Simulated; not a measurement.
A crystal relaxed with r2SCAN has space group C2/m (No. 12) and a = 13.891 Å, b = 3.414 Å, c = 8.471 Å, β = 100.7°.

```csv
atom,site,x,y,z
Y,4i,0.6352,0.0000,0.4861
Lu,4i,0.5317,0.5000,0.8171
Lu,4i,0.6914,0.0000,0.1354
Xx,4i,0.6266,0.5000,0.2768
Xx,4i,0.8255,0.0000,0.0324
Xx,4i,0.7901,0.0000,0.3747
Xx,4i,0.9695,0.5000,0.3391
Xx,2b,0.0000,0.5000,0.0000
```

r2SCAN gives an indirect gap of 4.34 eV, from Γ to Y₂; the least direct gap is 4.44 eV at Y₂–Γ (0.10 of the way from Y₂). HSE06 gives an indirect gap of 5.52 eV, from Γ to Y₂; the least direct gap is 5.67 eV at Γ. Meshes: r2SCAN 8×8×4, HSE06 4×4×2. r2SCAN's ε∞ is 4.0, 4.2 and 4.2 along x, y and z.

Problem. Which element is Xx?
A. S
B. O
C. Te
D. Se

Solution. B. Xx is O: Y₂Lu₄O₉ on the sites of the B-type structure (relaxed group C2/m). Y is surrounded by 7 O at 2.22–2.50 Å; Lu is surrounded by 6 O at 2.15–2.40 Å; Lu is surrounded by 7 O at 2.20–2.69 Å; O is surrounded by 3 Lu at 2.19–2.36 Å and 2 Y at 2.45 Å; O is surrounded by 4 Lu at 2.15–2.21 Å; O is surrounded by 3 Y at 2.22–2.50 Å and 1 Lu at 2.23 Å; O is surrounded by 2 Lu at 2.16 Å and 2 Y at 2.26–2.41 Å; O is surrounded by 6 Lu at 2.40–2.69 Å.

All values are calculated for a non-magnetic cell, which may be hypothetical.

Spin-orbit coupling is left out.

The meshes of the hybrids are coarse, so their gaps aren't converged to the digits shown.

For a response run the program warns that the ground state's bands aren't all converged, so ε∞ carries an extra error.

Time and hardware: 7 timed runs behind this (inputs of 15 atoms) took 23 s to 6.9 min of wall time each (median 2.9 min), on one NVIDIA H100 GPU, with 2 threads of AMD EPYC 7R13 (Zen 3). For example: r2SCAN single point, 23 s; HSE06 single point, 2.9 min; r2SCAN relaxation, 4.9 min. This isn't a like-for-like benchmark. The hosts were shared, and the program was a development build.
